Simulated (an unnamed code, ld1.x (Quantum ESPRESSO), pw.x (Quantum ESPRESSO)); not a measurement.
**What a changed setting does to a pw.x run (fcc Al)**

Potential: norm-conserving Troullier–Martins (Kleinman–Bylander form), ld1.x (Quantum ESPRESSO) 7.5, PBEsol; core [Ne], reference 3s2 3p1; waves: 3p (bound): rc 2.70 bohr; 3d channel at 0.4 Ry: rc 2.20 bohr; 3s (bound): rc 1.40 bohr; local part: the s channel; core correction: Bessel-smoothed model core inside 1.25 bohr.

The reference run (k-mesh 14³, cutoffs 85/340 Ry, Fermi–Dirac 0.01 Ry, mixing_beta 0.4, conv_thr 1e-9, no spin) gives -1.32 GPa at 16.207 Å³/atom, where all-electron LAPW gives -0.16 GPa. This run, with its own iteration cap, changes input_dft to pbee, a wrong or extreme entry chosen on purpose.

```
&control
  calculation='scf', prefix='x', pseudo_dir='./', outdir='./tmp', tstress=.true., disk_io='none'
/
&system
  ibrav=0, nat=1, ntyp=1, ecutwfc=85, ecutrho=340, nbnd=8,
  occupations='smearing', smearing='fd', degauss=0.01, input_dft='pbee'
/
&electrons
  conv_thr=1e-09, mixing_beta=0.4, electron_maxstep=70
/
ATOMIC_SPECIES
Al 1.0 Al.UPF
CELL_PARAMETERS angstrom
  0.00000000 2.00858807 2.00858807
  2.00858807 0.00000000 2.00858807
  2.00858807 2.00858807 0.00000000
ATOMIC_POSITIONS crystal
Al 0.0000 0.0000 0.0000
K_POINTS automatic
14 14 14 0 0 0
```

```bash
pw.x < Al.scf.in > Al.scf.out
```

How does the run end?

It converges in 7 iterations; the free energy moves by +101.76 eV/atom and the pressure by +78.22 GPa. The name is a misspelling that pw.x reads only in part, so most of exchange and correlation is missing and the result is not meaningful.

```
Exchange-correlation= PBEE
     Message from routine setup:
     using ibrav=0 with symmetry is DISCOURAGED, use correct ibrav instead
     lattice parameter (alat)  =       5.3679  a.u.
     unit-cell volume          =     109.3703 (a.u.)^3
     number of electrons       =         3.00
     number of Kohn-Sham states=            8
     kinetic-energy cutoff     =      85.0000  Ry
     charge density cutoff     =     340.0000  Ry
     scf convergence threshold =      1.0E-09
     Exchange-correlation= PBEE
     number of k points=   104  Fermi-Dirac smearing, width (Ry)=  0.0100
     iteration #  1     ecut=    85.00 Ry     beta= 0.40
     total energy              =      -2.64356571 Ry
     estimated scf accuracy    <       0.02073849 Ry
     iteration #  2     ecut=    85.00 Ry     beta= 0.40
     total energy              =      -2.63811508 Ry
     estimated scf accuracy    <       0.00615870 Ry
     iteration #  3     ecut=    85.00 Ry     beta= 0.40
     total energy              =      -2.63881103 Ry
     estimated scf accuracy    <       0.00001595 Ry
     iteration #  4     ecut=    85.00 Ry     beta= 0.40
     total energy              =      -2.63884127 Ry
     estimated scf accuracy    <       0.00000123 Ry
     iteration #  5     ecut=    85.00 Ry     beta= 0.40
     total energy              =      -2.63884136 Ry
     estimated scf accuracy    <       0.00000031 Ry
     iteration #  6     ecut=    85.00 Ry     beta= 0.40
     total energy              =      -2.63884138 Ry
     estimated scf accuracy    <          5.0E-09 Ry
     iteration #  7     ecut=    85.00 Ry     beta= 0.40
     the Fermi energy is    18.3296 ev
!    total energy              =      -2.63884138 Ry
     estimated scf accuracy    <          1.8E-11 Ry
     smearing contrib. (-TS)   =      -0.00170261 Ry
     The total energy is F=E-TS. E is the sum of the following terms:
     one-electron contribution =       2.97920537 Ry
     hartree contribution      =       0.01303786 Ry
     xc contribution           =      -0.19376256 Ry
     ewald contribution        =      -5.43561944 Ry
     convergence has been achieved in   7 iterations
          total   stress  (Ry/bohr**3)                   (kbar)     P=      769.01
     Message from routine punch:
     Nothing written, as per user request (disk_io='none')
```

The run took about 9.9 s on one core of a shared host (Neoverse-V1, 32 threads, 247 GiB, load 28).
